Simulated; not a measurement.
⁹⁷Mo nuclear quadrupole resonance in Te4Mo3 at a changed volume

Cell: a diffraction structure from the COD, relaxed with PBE at fixed cell and then changed (volume scaled by 0.96, ions relaxed).

Space group R-3:H (No. 148); a = 10.0414, c = 11.5162 Å, γ = 120.00°.

| site | Wyckoff | site symmetry | x | y | z |
| --- | --- | --- | --- | --- | --- |
| Te1 | 6c | 3. | 0.0000 | 0.0000 | 0.2972 |
| Te3 | 18f | 1 | 0.2913 | 0.3284 | 0.5815 |
| Mo | 18f | 1 | 0.5237 | 0.3534 | 0.4340 |

One atom of each set is listed; the run and its k-mesh use a cell of 14 atoms with edges of 6.95, 6.95, 6.95 Å.

The numbers come from a DFT calculation (PBE, plane waves and PAW, scalar-relativistic, 420 eV cutoff, Γ-centred 5×5×5 k-points, Fermi–Dirac smearing 0.05 eV).

⁹⁷Mo: I = 5/2, Q = 255.0 mb (year-2017 value). Static lattice, zero field.

(1) The simulated lines lie at 4.46, 7.14 MHz. What are |C_Q|, η and |V_zz| at Mo?

Results:

(1) For I = 5/2 and η = 0 the lines are 3|C_Q|/20 and twice that; η pulls their ratio below 2. Here |C_Q| = 24.7 MHz, η = 0.45 and |V_zz| = 4.01 × 10²¹ V/m². The calculation gives V_zz positive; the lines don't show the sign. The site has 4 Mo at 2.68–2.79 Å, 5 Te at 2.71–2.79 Å.

The run finds no gap above 0.1 eV (a metal, or nearly one), so the gradients can move by 10 % or more with the k-mesh. Without spin–orbit coupling the gradients at and beside Te can be off by some per cent, at some sites by more.

Run time: the run behind this (14 atoms in its input) took 28 s (wall time) on 4 threads of Intel Xeon 6975P-C (Granite Rapids), with a peak memory of 1.7 GiB. Launch command: `dft run input.yaml --threads 4 --pin off --max-ram 8192MiB --backend cpu --events-out ev --progress --plain --runs-dir out`. The host was shared, so the time is rough. The program was a development build.
